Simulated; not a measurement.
An input and the part of its output that reports the observables at the nuclei.

The cell is a structure deposited in the COD, relaxed with PBE at fixed cell and then changed (volume scaled by 1.04, ions relaxed).

```yaml
crystal:
  lattice:
    - [4.2046115258, 0.0, 0.0]
    - [-2.1023057629, 3.6413003944, 0.0]
    - [0.0, 0.0, 6.8256549035]
  atoms:
    - { symbol: Cd, position: [0.3333333333, 0.6666666667, -0.0010297073] }
    - { symbol: Cd, position: [0.6666666667, 0.3333333333, 0.4989702927] }
    - { symbol: S, position: [0.3333333333, 0.6666666667, 0.3760297073] }
    - { symbol: S, position: [0.6666666667, 0.3333333333, 0.8760297073] }
kpoints:
  mp_grid: { grid: [12, 12, 7] }
scf:
  occupations: { method: fermi_dirac, width: 0.02 }
hamiltonian:
  xc: pbe
  pseudopotentials: { kind: paw }
output:
  forces: true
  stress: true
  populations: true
  efg: { quadrupole_moments_barn: { S: -0.0694 }, contact_densities: true }
  write_density: true
  write_potential: true
  elf: true
  volumetric_format: npy
relax:
  f_tol: 0.02
  max_steps: 60
```

```sh
dft run input.yaml --threads 1 --pin off --max-ram 3072MiB --backend cpu --events-out ev --progress --plain --runs-dir out
```

The run relaxes the ions first, and the block belongs to the relaxed positions.

Of the output, the block on the nuclei alone is shown; the set-up, the SCF iterations, energies, forces and stress are cut.

```
--- PAW observables at the nuclei: V_zz in 10²¹ V/m², potentials from the cell's mean, atoms counted from 1 ---
  atom   1  Cd V_zz =    +0.279162   η = 0.0000   by run symmetry: allowed
            electrostatic potential = -7703.466458 V   contact ρ = 1035899.761005 e/Å³
  atom   2  Cd V_zz =    +0.279162   η = 0.0000   by run symmetry: allowed
            electrostatic potential = -7703.466458 V   contact ρ = 1035899.761005 e/Å³
  atom   3  S  V_zz =    -0.073511   η = 0.0000   by run symmetry: allowed   C_q = +0.1234 MHz
            electrostatic potential = -1632.944509 V   contact ρ = 19766.938692 e/Å³
  atom   4  S  V_zz =    -0.073511   η = 0.0000   by run symmetry: allowed   C_q = +0.1234 MHz
            electrostatic potential = -1632.944509 V   contact ρ = 19766.938692 e/Å³
```

The relaxation (2 steps) took 19 s of wall time (18 s of CPU time) and 0.57 GiB at its peak, on 1 thread of AMD EPYC 9R14 (Zen 4) (x86_64; 16 cores open to the job, memory cap 3.0 GiB, no GPU), a shared host with a load of 0.3 a core.

Without spin–orbit coupling (the program notes it for Cd) the gradients can shift by some per cent, and by up to a factor of two, as the program warns.
